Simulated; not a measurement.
Free-standing sheet of GeSO (a trial structure of the 1T type), cell area 8.710 Å²:

```
Ge O S
1.0
     3.17128    0.00000    0.00000
    -1.58564    2.74641    0.00000
     0.00000    0.00000   32.00000
Ge O S
1 1 1
Direct
  0.00000 0.00000 0.50525
  0.33333 0.66667 0.53439
  0.66667 0.33333 0.46036
```

These are results of DFT PBE+D3(BJ), scalar-relativistic, plane waves, PAW, not measurements. Cutoff 420 eV; k points 15×15×1 on the computed 3-atom cell (Γ-centred); Gaussian smearing, width 0.02 eV; no spin polarisation. No periodic images along c.

In an external field along +c, atoms held, its energy changes by 4.419 meV a cell at +0.2 V/Å and by -11.871 meV at −0.2 V/Å.

Task: What dipole and polarisability along c does the sheet have?

Result: ΔE = −pF − αF²/2. The odd part gives p = −[ΔE(+F) − ΔE(−F)]/(2F) = -0.0407 e·Å a cell (-0.196 D; the two faces differ). The even part gives α = −[ΔE(+F) + ΔE(−F)]/F² = 0.1863 e·Å²/V.

Task: What thickness does that polarisability stand for?

Result: α/(ε0·A) = 0.1863 × 180.95/8.710 = 3.87 Å. For a slab of thickness t and dielectric constant ε this equals t(1 − 1/ε), so it is the thickness over which the sheet would screen the field wholly.

Task: Predict the energy change at +0.35 V/Å.

Result: −p·0.35 − α·0.35²/2 = 2.84 meV; the calculation gives 2.83 meV, so the response is still linear.

Wall-clock times with 3 atoms in the input: PBE+D3(BJ) single point (3 runs), 25 s each; PBE+D3(BJ) cell relaxation, 55 s. They ran on one thread (processor not recorded). The times give a sense of scale, and aren't a controlled comparison. The program was a development build.
